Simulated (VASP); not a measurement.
# CoO: Hubbard U by linear response

CoO, Fm-3m (no. 225), 16 atoms in the cell. PBE, linear-response Hubbard U; PAW potentials Co, O (PBE set).

Shifted element: Co; Shifted shell (l): 2; Cell repeated: 2 × 2 × 1; Shifts (eV): -0.2, 0.2; Shifts on single spins too: yes.

## Input

INCAR.step1:
```
PREC = Accurate ; ENCUT = 450
EDIFF = 1E-7 ; NELM = 200
ALGO = Normal ; ISMEAR = 0
SIGMA = 0.05 ; LREAL = False
LASPH = True ; LMAXMIX = 4
LORBIT = 11 ; LWAVE = True
LCHARG = True ; GGA = PE
ISPIN = 2 ; MAGMOM = 3 3 3 3 -3 -3 -3 -3 0 0 0 0 0 0 0 0
AMIX = 0.2 ; BMIX = 1E-4
AMIX_MAG = 0.8 ; BMIX_MAG = 1E-4
```

INCAR.step2, as INCAR.step1 but for:
```
- LWAVE = True
- LCHARG = True
+ LWAVE = False
+ LCHARG = False
+ LDAU = True
+ LDAUTYPE = 3
+ LDAUL = 2 -1 -1
+ LDAUU = -0.2 0 0
+ LDAUJ = -0.2 0 0
+ LDAUPRINT = 1
+ ISTART = 1
+ ICHARG = 11
```

INCAR.step3, as INCAR.step2 but for:
```
- ICHARG = 11
+ ICHARG = 1
```

INCAR.step4, as INCAR.step3 but for:
```
- LDAUU = -0.2 0 0
- LDAUJ = -0.2 0 0
- ICHARG = 1
+ LDAUU = 0.2 0 0
+ LDAUJ = 0.2 0 0
+ ICHARG = 11
```

INCAR.step5, as INCAR.step4 but for:
```
- ICHARG = 11
+ ICHARG = 1
```

INCAR.step6, as INCAR.step5 but for:
```
- LDAUU = 0.2 0 0
- LDAUJ = 0.2 0 0
- ICHARG = 1
+ LDAUU = -0.2 0 0
+ LDAUJ = 0 0 0
+ ICHARG = 11
```

INCAR.step7, as INCAR.step6 but for:
```
- ICHARG = 11
+ ICHARG = 1
```

INCAR.step8, as INCAR.step7 but for:
```
- LDAUU = -0.2 0 0
- ICHARG = 1
+ LDAUU = 0.2 0 0
+ ICHARG = 11
```

INCAR.step9, as INCAR.step8 but for:
```
- ICHARG = 11
+ ICHARG = 1
```

INCAR.step10, as INCAR.step9 but for:
```
- LDAUU = 0.2 0 0
- LDAUJ = 0 0 0
- ICHARG = 1
+ LDAUU = 0 0 0
+ LDAUJ = -0.2 0 0
+ ICHARG = 11
```

INCAR.step11, as INCAR.step10 but for:
```
- ICHARG = 11
+ ICHARG = 1
```

INCAR.step12, as INCAR.step11 but for:
```
- LDAUJ = -0.2 0 0
- ICHARG = 1
+ LDAUJ = 0.2 0 0
+ ICHARG = 11
```

INCAR.step13, as INCAR.step12 but for:
```
- ICHARG = 11
+ ICHARG = 1
```

KPOINTS:
```
k-points
0
Gamma
  4 4 4
```

POSCAR:
```
CoO
1.0
    0.0000000000      4.2630000000      4.2630000000
    4.2630000000      0.0000000000      4.2630000000
    2.1315000000      4.2630000000     -2.1315000000
Co Co O
1 7 8
Direct
    0.0000000000      0.0000000000      0.0000000000
    0.0000000000      0.5000000000      0.0000000000
    0.5000000000      0.0000000000      0.0000000000
    0.5000000000      0.5000000000      0.0000000000
    0.0000000000      0.2500000000      0.5000000000
    0.0000000000      0.7500000000      0.5000000000
    0.5000000000      0.2500000000      0.5000000000
    0.5000000000      0.7500000000      0.5000000000
    0.2500000000      0.3750000000      0.2500000000
    0.2500000000      0.8750000000      0.2500000000
    0.7500000000      0.3750000000      0.2500000000
    0.7500000000      0.8750000000      0.2500000000
    0.2500000000      0.1250000000      0.7500000000
    0.2500000000      0.6250000000      0.7500000000
    0.7500000000      0.1250000000      0.7500000000
    0.7500000000      0.6250000000      0.7500000000
```

Commands (each step's output is kept before the next begins):
```
cat potpaw_PBE.64/Co/POTCAR potpaw_PBE.64/Co/POTCAR potpaw_PBE.64/O/POTCAR > POTCAR
cp INCAR.step1 INCAR
mpirun -np 8 vasp_std > vasp.out
cp CHGCAR CHGCAR.0
cp WAVECAR WAVECAR.0
cp INCAR.step2 INCAR
mpirun -np 8 vasp_std > vasp.out
cp CHGCAR.0 CHGCAR
cp WAVECAR.0 WAVECAR
cp INCAR.step3 INCAR
mpirun -np 8 vasp_std > vasp.out
cp CHGCAR.0 CHGCAR
cp WAVECAR.0 WAVECAR
cp INCAR.step4 INCAR
mpirun -np 8 vasp_std > vasp.out
cp CHGCAR.0 CHGCAR
cp WAVECAR.0 WAVECAR
cp INCAR.step5 INCAR
mpirun -np 8 vasp_std > vasp.out
cp CHGCAR.0 CHGCAR
cp WAVECAR.0 WAVECAR
cp INCAR.step6 INCAR
mpirun -np 8 vasp_std > vasp.out
cp CHGCAR.0 CHGCAR
cp WAVECAR.0 WAVECAR
cp INCAR.step7 INCAR
mpirun -np 8 vasp_std > vasp.out
cp CHGCAR.0 CHGCAR
cp WAVECAR.0 WAVECAR
cp INCAR.step8 INCAR
mpirun -np 8 vasp_std > vasp.out
cp CHGCAR.0 CHGCAR
cp WAVECAR.0 WAVECAR
cp INCAR.step9 INCAR
mpirun -np 8 vasp_std > vasp.out
cp CHGCAR.0 CHGCAR
cp WAVECAR.0 WAVECAR
cp INCAR.step10 INCAR
mpirun -np 8 vasp_std > vasp.out
cp CHGCAR.0 CHGCAR
cp WAVECAR.0 WAVECAR
cp INCAR.step11 INCAR
mpirun -np 8 vasp_std > vasp.out
cp CHGCAR.0 CHGCAR
cp WAVECAR.0 WAVECAR
cp INCAR.step12 INCAR
mpirun -np 8 vasp_std > vasp.out
cp CHGCAR.0 CHGCAR
cp WAVECAR.0 WAVECAR
cp INCAR.step13 INCAR
mpirun -np 8 vasp_std > vasp.out
```

## Result

- U (eV): 6.0
- U from spin-resolved response (eV): 5.3
- J from spin-resolved response (eV): 0.5
- Bare response (electrons/eV): 2.105
- Relaxed response (electrons/eV): 0.155

Electrons in the shifted shell, density kept fixed:

| Shift (eV) | Electrons |
|---|---|
| -0.20 | 6.716 |
| 0.00 | 7.163 |
| 0.20 | 7.558 |

Electrons in the shifted shell, density relaxed:

| Shift (eV) | Electrons |
|---|---|
| -0.20 | 7.132 |
| 0.00 | 7.163 |
| 0.20 | 7.194 |

Limits: The slopes are limited by the printed digits (0.001 electrons) and by how far each density was converged; images of the shifted atom lie 5.2 Å apart, and larger cells weren't run; the unshifted state has no gap; one step of the last printed digit moves U by about 0.1 eV.

VASP 6.6.1 took 1124 s on 8 cores (Intel Xeon 6975P-C (Granite Rapids)), a shared host.
